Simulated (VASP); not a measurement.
# LaBi in VASP: one cell, several levels of theory

One table from this session's results is given with a row withheld; the runs are named, their logs left out.

Code: VASP 6.6.1. PAW datasets, plane waves. Spin-unpolarised throughout; all numbers are computed.

## The cell

The cell comes from an earlier relaxation with r2SCAN in another program.

It is cubic, Fm-3m (No. 225); conventional cell a = 6.660 Å, 36.93 Å³ an atom. Around La lie 6 Bi at 3.33 Å; around Bi lie 6 La at 3.33 Å.

The structure in full:

```cif
data_structure
_symmetry_space_group_name_H-M 'P 1'
_symmetry_Int_Tables_number 1
_cell_length_a 4.7093
_cell_length_b 4.7093
_cell_length_c 4.7093
_cell_angle_alpha 60.000
_cell_angle_beta 60.000
_cell_angle_gamma 60.000
_cell_volume 73.85
loop_
_atom_site_label
_atom_site_type_symbol
_atom_site_fract_x
_atom_site_fract_y
_atom_site_fract_z
_atom_site_occupancy
La1 La 0.00000 0.00000 0.00000 1
Bi1 Bi 0.50000 0.50000 0.50000 1
```

Set-up of the first run:

File INCAR:

```
ENCUT = 520.000000
SIGMA = 0.020000
EDIFF = 1.00e-07
GGA = PE
PREC = Accurate
IBRION = -1
ISIF = 2
ISMEAR = -1
NBANDS = 20
NELM = 120
NSW = 0
LASPH = .TRUE.
LCHARG = .FALSE.
LWAVE = .FALSE.
LREAL = .FALSE.
```

File KPOINTS:

```
KPOINTS created by Atomic Simulation Environment
0
Gamma
6 6 6
0 0 0
```

File KPOINTS_OPT:

```
special points
6
Reciprocal
0.0000000000 0.0000000000 0.0000000000 1
0.5000000000 0.0000000000 0.5000000000 1
0.5000000000 0.2500000000 0.7500000000 1
0.3750000000 0.3750000000 0.7500000000 1
0.5000000000 0.5000000000 0.5000000000 1
0.6250000000 0.2500000000 0.6250000000 1
```

File POSCAR:

```
La Bi
 1.0000000000000000
    -0.0000000000000000    3.3299842441066998    3.3299842441066998
     3.3299842441066998   -0.0000000000000000    3.3299842441066998
     3.3299842441066998    3.3299842441066998   -0.0000000000000000
 La  Bi
   1   1
Cartesian
  0.0000000000000000  0.0000000000000000  0.0000000000000000
  3.3299842441066994  3.3299842441066994  3.3299842441066994
```

Potentials: the recommended PBE PAW datasets, 26 valence electrons in the neutral cell.

The run is started by

```sh
> mpirun -np 1 vasp_std
```

Steps of the session up to this table: PBE at this geometry; r2SCAN; Single point with LDA; PBEsol at this geometry; Single point with PBE+SOC.

One of the session's tables, all rows but one given; the rest of the session is left out.

```
  level  gap (eV)  pressure (GPa)
    PBE         ?               ?
 r2SCAN     -0.17           -0.09
    LDA     -0.38           -3.43
 PBEsol     -0.46           -2.25
PBE+SOC     -0.53           -0.34
```

Estimate the missing values for PBE.

The run gave: gap (eV): -0.40; pressure (GPa): -0.03. In the column «gap (eV)» it lies between PBEsol (-0.46) and LDA (-0.38).

A negative gap is an overlap of bands.

In words: No gap over 0.02 eV opens at any of these levels.

Run times: 5 timed runs behind this (inputs of 2 atoms) took 13 to 80 s of wall time each (median 17 s), on one MPI rank of Intel Xeon 6975P-C. Of these: LDA single point, 13 s; PBE single point, 15 s; PBEsol single point, 17 s; r2SCAN single point, 62 s. Launch command of the longest: `mpirun -np 1 vasp_ncl`. The times give a sense of scale, and aren't a controlled comparison. The hosts were shared, so the times are rough.
